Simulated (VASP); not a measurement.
# Te: forms and broadenings of the independent-particle spectrum

Te, P3_121 (no. 152), 3 atoms in the cell. PBE, independent-particle dielectric function; PAW potentials Te (PBE set).

## Input

INCAR.step1:
```
PREC = Accurate
ENCUT = 230
ISMEAR = 0
SIGMA = 0.02
EDIFF = 1E-8
LASPH = T
KPAR = 4
LWAVE = F
LCHARG = F
LEPSILON = T
```

INCAR.step2, as INCAR.step1 but for:
```
- LWAVE = F
- LEPSILON = T
+ LWAVE = T
+ NBANDS = 49
```

INCAR.step3:
```
PREC = Accurate
ENCUT = 230
ISMEAR = 0
SIGMA = 0.02
EDIFF = 1E-7
LASPH = T
KPAR = 4
LWAVE = F
LCHARG = F
LOPTICS = T
NBANDS = 49
NEDOS = 2000
CSHIFT = 0.1
ALGO = None
NELM = 1
ISTART = 1
```

INCAR.step4, as INCAR.step3 but for:
```
+ LNABLA = T
```

INCAR.step5, as INCAR.step4 but for:
```
- LNABLA = T
+ LPEAD = T
+ IPEAD = 3
```

INCAR.step6, as INCAR.step5 but for:
```
- IPEAD = 3
+ IPEAD = 2
```

INCAR.step7 changes the same tag again: IPEAD = 4.

INCAR.step8, as INCAR.step7 but for:
```
- CSHIFT = 0.1
- LPEAD = T
- IPEAD = 4
+ CSHIFT = 0.2
```

INCAR.step9, as INCAR.step8 but for:
```
- CSHIFT = 0.2
+ CSHIFT = 0.03
```

INCAR.step10 changes the same tag again: CSHIFT = 0.01.

INCAR.step11, as INCAR.step10 but for:
```
- ISMEAR = 0
- CSHIFT = 0.01
+ ISMEAR = -5
+ CSHIFT = 0.1
```

INCAR.step12, as INCAR.step11 but for:
```
- ISMEAR = -5
- SIGMA = 0.02
+ ISMEAR = 0
+ SIGMA = 0.2
```

INCAR.step13, as INCAR.step12 but for:
```
- SIGMA = 0.2
+ SIGMA = 0.02
+ OMEGAMAX = 12
```

INCAR.step14, as INCAR.step13 but for:
```
- OMEGAMAX = 12
+ OMEGAMAX = 60
```

KPOINTS:
```
k-points
0
Gamma
  8 8 6
```

POSCAR:
```
Te
1.0
    4.4540000000      0.0000000000      0.0000000000
   -2.2270000000      3.8572771485      0.0000000000
    0.0000000000      0.0000000000      5.9240000000
Te
3
Direct
    0.7310000000      0.7310000000      0.0000000000
    0.0000000000      0.2690000000      0.6666666667
    0.2690000000      0.0000000000      0.3333333333
```

Commands (each step's output is kept before the next begins):
```
cat potpaw_PBE.64/Te/POTCAR > POTCAR
cp INCAR.step1 INCAR
mpirun -np 4 vasp_std > vasp.out
rm WAVECAR CHG
cp INCAR.step2 INCAR
mpirun -np 4 vasp_std > vasp.out
cp INCAR.step3 INCAR
mpirun -np 4 vasp_std > vasp.out
cp INCAR.step4 INCAR
mpirun -np 4 vasp_std > vasp.out
cp INCAR.step5 INCAR
mpirun -np 4 vasp_std > vasp.out
cp INCAR.step6 INCAR
mpirun -np 4 vasp_std > vasp.out
cp INCAR.step7 INCAR
mpirun -np 4 vasp_std > vasp.out
cp INCAR.step8 INCAR
mpirun -np 4 vasp_std > vasp.out
cp INCAR.step9 INCAR
mpirun -np 4 vasp_std > vasp.out
cp INCAR.step10 INCAR
mpirun -np 4 vasp_std > vasp.out
cp INCAR.step11 INCAR
mpirun -np 4 vasp_std > vasp.out
cp INCAR.step12 INCAR
mpirun -np 4 vasp_std > vasp.out
cp INCAR.step13 INCAR
mpirun -np 4 vasp_std > vasp.out
cp INCAR.step14 INCAR
mpirun -np 4 vasp_std > vasp.out
```

## Result

- Direct gap on the mesh (eV): 0.55
- Gap on the mesh (eV): 0.49
- Bands: 49

One ground state, settings moved in the last step alone:

| Settings | ε at zero frequency | Mean energy of the absorption, weighted by Im ε (eV) | Time (s) |
|---|---|---|---|
| longitudinal form, CSHIFT 0.1 | 48.94 | 2.81 | 3 |
| transversal form (LNABLA) | 49.84 | 2.88 | 4 |
| finite differences (LPEAD), order 3 | 42.49 | 2.97 | 6 |
| finite differences (LPEAD), order 2 | 41.08 | 3.01 | 4 |
| finite differences (LPEAD), order 4 | 43.20 | 2.96 | 6 |
| CSHIFT 0.2 | 47.68 | 2.90 | 2 |
| tetrahedron method | 38.57 | 3.11 | 3 |
| SIGMA 0.2 | 49.77 | 2.82 | 3 |
| OMEGAMAX 12, which cuts the spectrum short | 48.78 | 2.80 | 3 |
| OMEGAMAX 60 | 48.94 | 2.81 | 2 |

The mean energy covers the spectrum up to 12 eV.

On the same mesh, density-functional perturbation theory with local fields gives ε = 46.83.

Limits: Spin-orbit coupling is left out, which can matter with atoms this heavy; the forms differ widely, so ε isn't converged on this mesh; ε and the spectrum are means over the tensor's diagonal, which can differ by direction here.

VASP 6.6.1 took 143 s on 4 cores (Intel Xeon Platinum 8488C (Sapphire Rapids)), a shared host.
